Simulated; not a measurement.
Notes on NaCaSc

```yaml
crystal:
  lattice:
    - [-0.02429, 4.30619, 0.06184]
    - [4.24196, -0.02429, -0.00739]
    - [2.12242, 2.02735, -8.18905]
  atoms:
    - { symbol: Sc, position: [0.48707, 0.00451, 0.00264] }
    - { symbol: Sc, position: [0.99081, 0.44828, 0.01189] }
    - { symbol: Ca, position: [0.30637, 0.34716, 0.36063] }
    - { symbol: Ca, position: [0.66860, 0.63471, 0.65516] }
    - { symbol: Na, position: [0.12080, 0.15727, 0.74075] }
    - { symbol: Na, position: [0.89380, 0.87654, 0.26035] }
```

Method: r2SCAN, no spin polarisation; PAW, plane waves to 500 eV, 4×5×3 (shifted by 0.5, 0, 0 steps) mesh, gaussian occupations (width 0.1894 eV), atoms fixed.

What does the stress say?

The pressure is 10.8 GPa (compression positive), so with the atoms held at these fractions the cell would first expand; the forces are large, so a full relaxation may end otherwise. The principal stresses 9.5, 10.7, 12.1 GPa differ, so its shape would change too.

Describe some of the short contacts.

Sc–Na at 2.78 Å: least valence density 0.11 e/Å³ and ELF 0.11 there. Sc–Sc at 2.87 Å: least valence density 0.13 e/Å³ and ELF 0.06 there. Ca–Na at 2.90 Å: least valence density 0.07 e/Å³ and ELF 0.07 there. Both are smooth PAW fields, read partly inside the augmentation spheres.

How is the charge shared?

Bader charges in e: Na +0.51, Ca +0.57 to +0.79, Sc -1.13 to -0.95. In the mean Ca gives up most and Sc takes most. There is one density maximum away from the nuclei.

What happens at the Fermi level?

It is a metal, with about 8.7 states/eV a cell as the mean within 0.25 eV of the Fermi level.

Which atom feels the largest force, and which way?

The largest is on Sc2: 1.60 eV/Å, components (1.56, -0.24, 0.23). It makes 141° with the line to a nearest neighbour, Na6 at 2.78 Å, pointing away from it.

Origin: a known structure type with other elements, at an estimated volume, so it need not be a known compound. Caveats: many states at the Fermi level without spin polarisation, so a magnetic state may lie lower; the k mesh is coarse if the cell is a metal; atoms or cell far from equilibrium; wide smearing.

The run behind this (6 atoms in its input) took 1.7 min (wall time) on one thread (processor not recorded). The program was a development build.
